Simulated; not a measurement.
# Ga₂S₃ at a changed volume — Ga-71 nuclear quadrupole resonance

Cell: a structure deposited in the COD, relaxed with PBE at fixed cell and then changed (volume scaled by 1.06, ions relaxed).

Space group Cc (No. 9); a = 11.3248, b = 6.5204, c = 7.1587 Å, β = 121.17°.

```
site  Wyckoff  site symmetry       x       y       z
 Ga1       4a              1  0.5419  0.9030  0.1262
 Ga3       4a              1  0.2005  0.9342  0.1152
  S5       4a              1  0.4979  0.5896  0.9838
  S7       4a              1  0.3375  0.9111  0.4985
  S9       4a              1  0.6714  0.0870  0.0090
```

One atom of each set is listed; the run and its k-mesh use a cell of 10 atoms with edges of 6.53, 6.53, 7.16 Å.

Method: Kohn–Sham DFT, PBE, plane waves and PAW, scalar-relativistic, 420 eV cutoff, Γ-centred 8×8×7 k-points, Fermi–Dirac smearing 0.02 eV.

Ga-71: I = 3/2, Q = 107.0 mb (year-2017 value). Static lattice, zero field.

(1) At which frequencies do the Ga-71 NQR lines lie?

(2) And for 69Ga (I = 3/2, Q = 171.0 mb) on Ga3?

## Answers

(1) For I = 3/2 there is one line, ν = (|C_Q|/2)(1 + η²/3)^½.

```
site  atoms  V_zz (10²¹ V/m²)  C_Q (MHz)     η  line frequencies (MHz)
 Ga1      2             -5.40      -14.0  0.37                    7.15
 Ga3      2             -5.73      -14.8  0.18                    7.44
```

(2) C_Q scales with Q to -23.7 MHz, with lines at 11.9 MHz.

At Ga1 and Ga3 V_zz points along its shortest bond, to S (within 5°) in each case.

Time and hardware: the run behind this (10 atoms in its input) took 1.7 min (wall time) on 4 threads of Intel Xeon Platinum 8488C (Sapphire Rapids), with a peak memory of 1.7 GiB. The command was `dft run input.yaml --threads 4 --pin off --max-ram 8192MiB --backend cpu --events-out ev --progress --plain --runs-dir out`. The host was shared, so the time is rough. The program was a development build.
